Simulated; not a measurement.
These are results of DFT PBE, scalar-relativistic, plane waves, PAW, not measurements. All cells share a 420 eV cutoff and Γ-centred k meshes spaced at most about 0.3 Å⁻¹ (about 0.25 or finer for metals, 2π included). Collinear spin in cells that started with moments and kept them past the coarse steps, no spin elsewhere.

These are static total energies at zero pressure. All come from trial cells, and lower structures may exist.

Problem. These unrelaxed guesses for Si3WN are each relaxed within their symmetry. Order them by the energy at which they end, lowest first.
A.

```
Si W N
1.0
     4.13524    0.00000    0.00000
     0.00000    4.13524    0.00000
     0.00000    0.00000    4.13524
Si W N
3 1 1
Direct
  0.00000 0.50000 0.50000
  0.50000 0.50000 0.00000
  0.50000 0.00000 0.50000
  0.00000 0.00000 0.00000
  0.50000 0.50000 0.50000
```

B.

```
Si W N
1.0
     4.10378    0.00000    0.00000
     0.00000    4.10378    0.00000
     0.00000    0.00000    4.10432
Si W N
3 1 1
Direct
  0.50000 0.00000 0.48630
  0.00000 0.00000 0.98662
  0.00000 0.50000 0.48630
  0.00000 0.00000 0.48667
  0.50000 0.50000 0.99206
```

C.

```
Si W N
1.0
     3.96672    0.00000    0.00000
    -1.98336    3.43528    0.00000
     0.00000    0.00000    4.95667
Si W N
3 1 1
Cartesian
  1.9834 1.1451 3.6925
  1.9834 1.1451 1.2642
  0.0000 2.2902 2.4783
  0.0000 0.0000 2.4783
  0.0000 2.2902 0.0000
```

D.

```
Si W N
1.0
     4.12202    0.00000    0.00000
     0.00000    4.12202    0.00000
     0.00000    0.00000    9.25759
Si W N
3 1 1
Direct
  0.50000 0.50000 0.50000
  0.00000 0.50000 0.00000
  0.50000 0.00000 0.00000
  0.00000 0.00000 0.00000
  0.50000 0.50000 0.00000
```

Solution. A (ends in Pm-3m, antiperovskite type, 0 meV/atom), D (ends in P4/mmm, 0.61 eV/atom), B (ends in P4/mmm, 0.62 eV/atom), C (ends in P-6m2, 0.64 eV/atom). Even the lowest end lies +0.61 eV/atom against the elements.

The k mesh leaves some 4 meV/atom of noise in the energy of each metallic cell. Spin–orbit coupling, which can matter for W, is left out. A magnetic state wasn't ruled out in cells without spin, among them Pm-3m, P4/mmm at 16.7 Å³/atom, P4/mmm at 21.0 Å³/atom. Another magnetic order may lie lower. Cells relaxed within their symmetry can be saddle points. Some types were kept out of the candidates beforehand, so the set may lack a known form.

Time and hardware: 4 of the runs behind this (PBE cell relaxation; inputs of 5 atoms) took 32 s to 5.8 min of wall time each, on one thread of Intel Xeon Platinum 8259CL (Skylake/Cascade Lake). Launch command: `dft run input.yaml --threads 1 --pin off --max-ram 2560MiB --backend cpu --events-out ev --progress --plain --runs-dir out`. The hosts were shared, so the times are rough. The program was a development build.
